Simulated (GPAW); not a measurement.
# Te2Pt (Fm-3m) in GPAW: single point with PBEsol+U

Aim: the single point of Te2Pt with PBEsol+U.

Program: GPAW 26.7.0. These are calculated values, not measurements. Logs are shortened: lines on timing, memory, paths and dates and some standing lists are left out, and cuts for length are marked. The log counts tension as positive stress, the text compression.

## 1. The crystal as given

The structure is cubic, space group Fm-3m (No. 225). Conventional cell: a = 6.699 Å, b = 6.699 Å, c = 6.699 Å, α = 90.00°, β = 90.00°, γ = 90.00°. Pt (site symmetry m-3m) is surrounded by 8 Te at 2.90 Å. Te (site symmetry -43m) is surrounded by 4 Pt at 2.90 Å.

Measurements of this composition are mostly on another form, of space group No. 164.

## 2. Single point, PBEsol+U, collinear spin, random start

The input, run.py:

```python
from ase.dft.bandgap import bandgap
from ase.io import read, write
from ase.units import GPa
from gpaw import GPAW, PW, setup_paths

setup_paths.insert(0, '.')

atoms = read('Te2Pt.xyz')
atoms.set_initial_magnetic_moments([-0.51, 0.0, 0.0])

calc = GPAW(mode=PW(600),
            xc='PBEsol',
            kpts={'size': (5, 5, 5), 'gamma': True},
            occupations={'name': 'methfessel-paxton', 'order': 0, 'width': 0.05},
            setups={'Pt': ':d,5.0'},
            nbands=26,
            convergence={'density': 1e-05, 'energy': 1e-05},
            maxiter=150,
            txt='gpaw.txt')
atoms.calc = calc
energy = atoms.get_potential_energy()
forces = atoms.get_forces()
stress = atoms.get_stress()
calc.write('gs.gpw')
write('result.traj', atoms)
print(f'Energy: {energy:.6f} eV')
print('Forces (eV/A):')
print(forces.round(4))
print('Stress (GPa):', (stress / GPa).round(3))
print('Moments:', calc.get_magnetic_moments().round(3))
print('Fermi level:', round(calc.get_fermi_level(), 4), 'eV')
print(f'Gap: {bandgap(calc)[0]:.4f} eV, direct: {bandgap(calc, direct=True)[0]:.4f} eV')
```

The input, Te2Pt.xyz:

```xyz
3
Lattice="0.0000000000 3.3494736800 3.3494736800 3.3494736800 0.0000000000 3.3494736800 3.3494736800 3.3494736800 0.0000000000" Properties=species:S:1:pos:R:3 pbc="T T T"
Pt     0.0000000000      0.0000000000      0.0000000000
Te     1.6747368400      1.6747368400      1.6747368400
Te     5.0242105200      5.0242105200      5.0242105200
```

Potentials or basis: PAW data sets generated in the run's folder for this functional, pw.

Run with:

```
gpaw-setup -f PBEsol Pt Te
OMP_NUM_THREADS=1 python run.py
```

gpaw.txt:

```text
__  _  _
 | _ |_)|_||  |
 |__||  | ||/\| - 26.7.0

Input parameters:
  mode=PW(ecut=600.0),
  convergence={'density': 1e-05, 'energy': 1e-05},
  kpts=MonkhorstPack(size=(5, 5, 5), gamma=True),
  maxiter=150,
  nbands=26,
  occupations=Occupations(name='methfessel-paxton', order=0, width=0.05),
  setups={'Pt': ':d,5.0'},
  xc=XC(name='PBEsol')

Diagonalizing LCAO Hamiltonian
Converting LCAO to pw mode

                       Te

            Te

       Pt

Atoms  # Å, Bohr magnetons
|   | symbol |        x |        y |        z |    initial magnetic moments |
|---|--------|----------|----------|----------|-----------------------------|
| 0 |     Pt | 0.000000 | 0.000000 | 0.000000 | ( 0.0000,  0.0000, -0.5100) |
| 1 |     Te | 1.674737 | 1.674737 | 1.674737 | ( 0.0000,  0.0000,  0.0000) |
| 2 |     Te | 5.024211 | 5.024211 | 5.024211 | ( 0.0000,  0.0000,  0.0000) |

Unit cell  # Å
| periodic |        x |        y |        z |  lengths |    angles |
|----------|----------|----------|----------|----------|-----------|
|      yes | 0.000000 | 3.349474 | 3.349474 | 4.736871 | 60.000000 |
|      yes | 3.349474 | 0.000000 | 3.349474 | 4.736871 | 60.000000 |
|      yes | 3.349474 | 3.349474 | 0.000000 | 4.736871 | 60.000000 |

Number of symmetries: 48
Symmetry operations  # r_c * U_cc + t_c -> r_c
|    | kind |            matrix            |
|----|------|------------------------------|
|  0 |  σ   |  1, 0, 0,  1, 0,-1,  1,-1, 0 |
|  1 |  C2  |  1, 0, 0,  1,-1, 0,  1, 0,-1 |
|  2 |  E   |  1, 0, 0,  0, 1, 0,  0, 0, 1 |
|  3 |  σ   |  1, 0, 0,  0, 0, 1,  0, 1, 0 |
|  4 |  C4  |  1, 0,-1,  1, 0, 0,  1,-1, 0 |
|  5 |  S6  |  1, 0,-1,  1,-1, 0,  1, 0, 0 |
|  6 |  σ   |  1, 0,-1,  0, 1,-1,  0, 0,-1 |
|  7 |  C3  |  1, 0,-1,  0, 0,-1,  0, 1,-1 |
|  8 |  S6  |  1,-1, 0,  1, 0, 0,  1, 0,-1 |
|  9 |  C4  |  1,-1, 0,  1, 0,-1,  1, 0, 0 |
| 10 |  C3  |  1,-1, 0,  0,-1, 1,  0,-1, 0 |
| 11 |  σ   |  1,-1, 0,  0,-1, 0,  0,-1, 1 |
| 12 |  σ   |  0, 1, 0,  1, 0, 0,  0, 0, 1 |
| 13 |  C4  |  0, 1, 0,  0, 1,-1, -1, 1, 0 |
| 14 |  C3  |  0, 1, 0,  0, 0, 1,  1, 0, 0 |
| 15 |  S6  |  0, 1, 0, -1, 1, 0,  0, 1,-1 |
| 16 |  C2  |  0, 1,-1,  1, 0,-1,  0, 0,-1 |
| 17 |  σ   |  0, 1,-1,  0, 1, 0, -1, 1, 0 |
| 18 |  S4  |  0, 1,-1,  0, 0,-1,  1, 0,-1 |
| 19 |  C4  |  0, 1,-1, -1, 1, 0,  0, 1, 0 |
| 20 |  C3  |  0, 0, 1,  1, 0, 0,  0, 1, 0 |
| 21 |  σ   |  0, 0, 1,  0, 1, 0,  1, 0, 0 |
| 22 |  S6  |  0, 0, 1,  0,-1, 1, -1, 0, 1 |
| 23 |  C4  |  0, 0, 1, -1, 0, 1,  0,-1, 1 |
| 24 |  S4  |  0, 0,-1,  1, 0,-1,  0, 1,-1 |
| 25 |  C3  |  0, 0,-1,  0, 1,-1,  1, 0,-1 |
| 26 |  C2  |  0, 0,-1,  0,-1, 0, -1, 0, 0 |
| 27 |  S6  |  0, 0,-1, -1, 0, 0,  0,-1, 0 |
| 28 |  S4  |  0,-1, 1,  1,-1, 0,  0,-1, 0 |
| 29 |  C4  |  0,-1, 1,  0, 0, 1, -1, 0, 1 |
| 30 |  C2  |  0,-1, 1,  0,-1, 0,  1,-1, 0 |
| 31 |  σ   |  0,-1, 1, -1, 0, 1,  0, 0, 1 |
| 32 |  C3  |  0,-1, 0,  1,-1, 0,  0,-1, 1 |
| 33 |  S6  |  0,-1, 0,  0, 0,-1, -1, 0, 0 |
| 34 |  S4  |  0,-1, 0,  0,-1, 1,  1,-1, 0 |
| 35 |  C2  |  0,-1, 0, -1, 0, 0,  0, 0,-1 |
| 36 |  C2  | -1, 1, 0,  0, 1, 0,  0, 1,-1 |
| 37 |  S6  | -1, 1, 0,  0, 1,-1,  0, 1, 0 |
| 38 |  S4  | -1, 1, 0, -1, 0, 1, -1, 0, 0 |
| 39 |  C3  | -1, 1, 0, -1, 0, 0, -1, 0, 1 |
| 40 |  S6  | -1, 0, 1,  0, 0, 1,  0,-1, 1 |
| 41 |  C2  | -1, 0, 1,  0,-1, 1,  0, 0, 1 |
| 42 |  C3  | -1, 0, 1, -1, 1, 0, -1, 0, 0 |
| 43 |  S4  | -1, 0, 1, -1, 0, 0, -1, 1, 0 |
| 44 |  C2  | -1, 0, 0,  0, 0,-1,  0,-1, 0 |
| 45 |  i   | -1, 0, 0,  0,-1, 0,  0, 0,-1 |
| 46 |  σ   | -1, 0, 0, -1, 1, 0, -1, 0, 1 |
| 47 |  C2  | -1, 0, 0, -1, 0, 1, -1, 1, 0 |

BZ-sampling:
  Number of BZ points: 125
  Number of IBZ points: 10

  Monkhorst-Pack size: [5, 5, 5]
  Monkhorst-Pack shift: [0, 0, 0]

K-points  # in reciprocal-cell coordinates
|   |                                coordinates |     weight |
|---|--------------------------------------------|------------|
| 0 | (  0.00000000,   0.00000000,   0.00000000) | 0.00800000 |
| 1 | (  0.20000000,   0.20000000,   0.00000000) | 0.04800000 |
| 2 | (  0.20000000,   0.20000000,   0.20000000) | 0.06400000 |
| 3 | (  0.40000000,   0.20000000,  -0.20000000) | 0.19200000 |
| 4 | (  0.40000000,   0.20000000,   0.20000000) | 0.09600000 |
| 5 | (  0.40000000,   0.40000000,  -0.40000000) | 0.19200000 |
| 6 | (  0.40000000,   0.40000000,  -0.20000000) | 0.09600000 |
| 7 | (  0.40000000,   0.40000000,   0.00000000) | 0.04800000 |
| 8 | (  0.40000000,   0.40000000,   0.20000000) | 0.19200000 |
| 9 | (  0.40000000,   0.40000000,   0.40000000) | 0.06400000 |

Plane wave coefficients: 2565
Cutoff: 600.0 eV

Spin-components: 2 (collinear spins)
Bands:           26
Projectors:      16
Spin-degeneracy: 1
Datatype:        complex128

Parallelization:
  kpt:    1
  domain: 1
  band:   1

Density:
  Valence electrons: 28.0
  Components: 2
  Grid points: [27 27 27]
  Charge: 0.0  # |e|

Potential:
  Grid points: [27 27 27]

species:
  Pt:
    name:    Platinum
    Z:       78.0
    valence: 16
    core:    62
    charge:  0.0  # [|e|]
    Hubbard: {U: 5.0,  # eV
              l: 2,
              scale: True}
    compensation charges:
      type: gauss
      rc: 0.41  # [Å]
      lmax: 2
    cutoffs:
      filter: 2.26  # [Å]
      core: 2.26  # [Å]
    projectors
    | kind |    occ | energy [eV] | rcut [Å] |
    |------|--------|-------------|----------|
    |   6s |  1.000 |      -5.666 |    1.307 |
    |   5p |  6.000 |     -56.073 |    1.371 |
    |   6p |  0.000 |      -0.783 |    1.371 |
    |   5d |  9.000 |      -6.179 |    1.307 |
    |    s |        |      21.545 |    1.307 |
    |    d |        |      21.032 |    1.307 |

    Using partial waves for Pt as LCAO basis

  Te:
    name:    Tellurium
    Z:       52.0
    valence: 6
    core:    46
    charge:  0.0  # [|e|]
    compensation charges:
      type: gauss
      rc: 0.36  # [Å]
      lmax: 2
    cutoffs:
      filter: 2.09  # [Å]
      core: 3.17  # [Å]
    projectors
    | kind |    occ | energy [eV] | rcut [Å] |
    |------|--------|-------------|----------|
    |   5s |  2.000 |     -15.132 |    1.180 |
    |   5p |  4.000 |      -5.970 |    1.196 |
    |    s |        |      12.080 |    1.180 |
    |    p |        |      21.241 |    1.196 |
    |    d |        |       0.000 |    1.238 |

    Using partial waves for Te as LCAO basis

Reference energy: -869659.408158  # eV

eigensolver:
  PPCG
  Converge bands: occupied
  niter=2

density mixing:
  MSR1-Mixer
  Pratt-step length: 0.05
  Maximum mixing coefficient: 0.75
  Old densities: 10
  SVD Regularization: 0.005
  Good broyden scale: 1.0
  Trust region scale: 1.0
  Backstep threshold: 4.0
  History deletion threshold: 6.0
  Fourier metric: weight=20.0, sigma=0.015

occupation numbers:
  Methfessel-Paxton:
    width: 0.0500  # eV
    order: 0

poisson solver:
  ecut: 4800.0  # eV

xc functional:
  name: PBEsol with 2 nearest neighbor stencil

convergence criteria:
- Maximum integral of absolute [dens]ity change: 1e-05 electrons / valence electron
- Maximum [total energy] change in last 3 cyles: 1e-05 eV / valence electron
- Maximum integral of absolute [eigenst]ate change: 4e-08 eV^2 / valence electron
maximum number of iterations: 150

SCF iterations
|iter     | |      energy | eigst |  dens |  magmom |
|---------|-|-------------|-------|-------|---------|
|iter:   1| |  -12.589736 | +0.27 |       |  -0.5090|
|iter:   2| |  -12.576370 | -2.16 | -1.20 |  -0.5055|
|iter:   3| |  -12.442459 | -2.32 | -1.22 |  -0.4483|
|iter:   4| |  -12.447128 | -3.48 | -1.85 |  -0.4212|
|iter:   5| |  -12.448772 | -3.92 | -2.19 |  -0.4200|
|iter:   6| |  -12.449565 | -4.61 | -2.45 |  -0.4159|
|iter:   7| |  -12.449882 | -5.21 | -2.88 |  -0.4228|
|iter:   8| |  -12.449967 | -5.96 | -3.34 |  -0.4289|
|iter:   9| |  -12.450026c| -6.42 | -3.64 |  -0.4364|
|iter:  10| |  -12.450028c| -7.98c| -4.12 |  -0.4366|
|iter:  11| |  -12.450028c| -7.72c| -4.45 |  -0.4363|
|iter:  12| |  -12.450027c| -8.68c| -5.23c|  -0.4362|

Converged in 12 steps
Energy contributions relative to reference atoms: (reference = -869659.408158)

Energy contributions:
  Kinetic:          23.442510
  Coulomb:         -20.263593
  Zero:             -0.913085
  External:          0.000000
  Xc:              -14.713135
  Entropy:          -0.005449
  Spinorbit:         0.000000
  ----------------------------
  Free energy:     -12.452752
  Extrapolated:    -12.450027

dipole moment: (-22.221740, -22.221740, -22.221740)  # |e|*Ang

Total magnetic moment: (0.000000, 0.000000, -0.436233)

Local magnetic moments
|        x |        y |         z |
|----------|----------|-----------|
| 0.000000 | 0.000000 | -0.181886 |  # Pt   0
| 0.000000 | 0.000000 | -0.067247 |  # Te   1
| 0.000000 | 0.000000 | -0.067247 |  # Te   2

Fermi level: 8.276
Eigenvalues  # (at kpt = [0.000, 0.000, 0.000])
| band index |      eig [eV] | occ [0-1] |      eig [eV] | occ [0-1] |
|------------|---------------|-----------|---------------|-----------|
|          0 |       -42.612 |     1.000 |       -42.732 |     1.000 |
|        ... |               |           |               |           |
|          8 |         3.978 |     1.000 |         3.853 |     1.000 |
|          9 |         3.978 |     1.000 |         3.853 |     1.000 |
|         10 |         7.813 |     1.000 |         7.733 |     1.000 |
|         11 |         7.813 |     1.000 |         7.733 |     1.000 |
|         12 |         7.813 |     1.000 |         7.733 |     1.000 |
|         13 |         8.091 |     1.000 |         7.771 |     1.000 |
|         14 |         8.091 |     1.000 |         7.771 |     1.000 |
|         15 |         8.091 |     1.000 |         7.771 |     1.000 |
|         16 |        10.593 |     0.000 |        10.543 |     0.000 |
|         17 |        10.986 |     0.000 |        10.924 |     0.000 |
|         18 |        10.986 |     0.000 |        10.924 |     0.000 |
|         19 |        10.986 |     0.000 |        10.924 |     0.000 |
|         20 |        13.995 |     0.000 |        13.898 |     0.000 |
|         21 |        14.728 |     0.000 |        14.636 |     0.000 |
|         22 |        14.728 |     0.000 |        14.636 |     0.000 |
|         23 |        24.032 |     0.000 |        23.949 |     0.000 |
|        ... |               |           |               |           |
|         25 |        24.033 |     0.000 |        23.950 |     0.000 |

No gap
No difference between direct/indirect transitions

Forces  # eV/Ang
|        x |        y |        z |
|----------|----------|----------|
| -0.00000 |  0.00000 | -0.00000 |  # Pt   0
|  0.00000 | -0.00000 | -0.00000 |  # Te   1
|  0.00000 |  0.00000 |  0.00000 |  # Te   2

Stress tensor  # eV/Ang^3
|        x |         y |         z |
|----------|-----------|-----------|
| 0.013239 |  0.000000 |  0.000000 |
| 0.000000 |  0.013239 | -0.000000 |
| 0.000000 | -0.000000 |  0.013239 |

# Writing to gs.gpw (mode='')
```

Wall time 41 s (1 thread of Arm Neoverse V1, shared host); peak memory 0.2 GiB.

Results:

```yaml
Free_energy: -12.4528 eV
Pressure: -2.1 GPa
Band_gap_on_the_k_mesh: none (metal or under the smearing width)
Net_moment: -0.44 μB per cell
Site_moments: Pt -0.18; Te -0.07 μB
```

Caveat: the U is typed as a test and isn't derived for this compound.
